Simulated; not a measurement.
Level of theory: DFT PBE, scalar-relativistic, plane waves, PAW. Cutoff 420 eV, Γ-centred meshes of about 0.25 Å⁻¹ or finer for metals and 0.3 Å⁻¹ for insulators (2π included), Gaussian smearing. No spin polarisation.

Relaxed forms of AlN:

Cell 1.

```
CELL_PARAMETERS angstrom
5.62121 0.00000 0.00000
0.00000 5.62121 0.00000
0.00000 0.00000 2.99090
ATOMIC_POSITIONS crystal
Al 0.39975 0.83247 0.41078
Al 0.60025 0.16753 0.91078
Al 0.16753 0.39975 0.16078
Al 0.83247 0.60025 0.66078
N 0.62282 0.82851 0.89416
N 0.37718 0.17149 0.39416
N 0.17149 0.62282 0.64416
N 0.82851 0.37718 0.14416
```

Cell 2.

```
CELL_PARAMETERS angstrom
0.00000 2.03526 2.03526
2.03526 0.00000 2.03526
2.03526 2.03526 0.00000
ATOMIC_POSITIONS crystal
Al 0.00000 0.00000 0.00000
N 0.50000 0.50000 0.50000
```

Cell 3.

```
CELL_PARAMETERS angstrom
0.00000 2.20162 2.20162
2.20162 0.00000 2.20162
2.20162 2.20162 0.00000
ATOMIC_POSITIONS crystal
Al 0.00000 0.00000 0.00000
N 0.25000 0.25000 0.25000
```

**Question.** Order them by Kohn–Sham gap, widest first, and say which is lowest in energy.

**Answer.** Gaps on the mesh: 4.44 eV for cell 2, 3.31 eV for cell 3, 2.66 eV for cell 1. Lowest in energy is cell 3; cell 2 lies 147 meV/atom higher and cell 1 lies 379 meV/atom higher. The widest gap doesn't belong to the lowest form. Counting N atoms around Al (those within 1.25 times the shortest such distance or 1.15 times the sum of covalent radii): cell 1 (P4_3, 11.8 Å³/atom) has Al 4; cell 2 (rock salt type, Fm-3m, 8.4 Å³/atom) has Al 6; cell 3 (zinc blende type, F-43m, 10.7 Å³/atom) has Al 4.

Gaps are read on each cell's k mesh and can be smaller between its points; Kohn–Sham gaps at this level usually fall short of measured ones. With atoms moved at random, cell 3 came back. Cell 1 and cell 2 had no clear such test and can be saddle points. Some candidate types were left out of the draw beforehand, so a known form may be missing.

Wall time of the runs, where recorded: PBE cell relaxation (3 runs, 2 to 8 atoms), 2.7 to 43 s each on one thread; PBE phonon run, 73 s on 3 threads. They ran on Arm Neoverse V1. Launch command of the longest: `dft run input.yaml --threads 3 --pin off --max-ram 7680MiB --backend cpu --events-out ev --progress --plain --runs-dir out`. The times give a sense of scale, and aren't a controlled comparison. The hosts were shared, so the times are rough. The program was a development build.
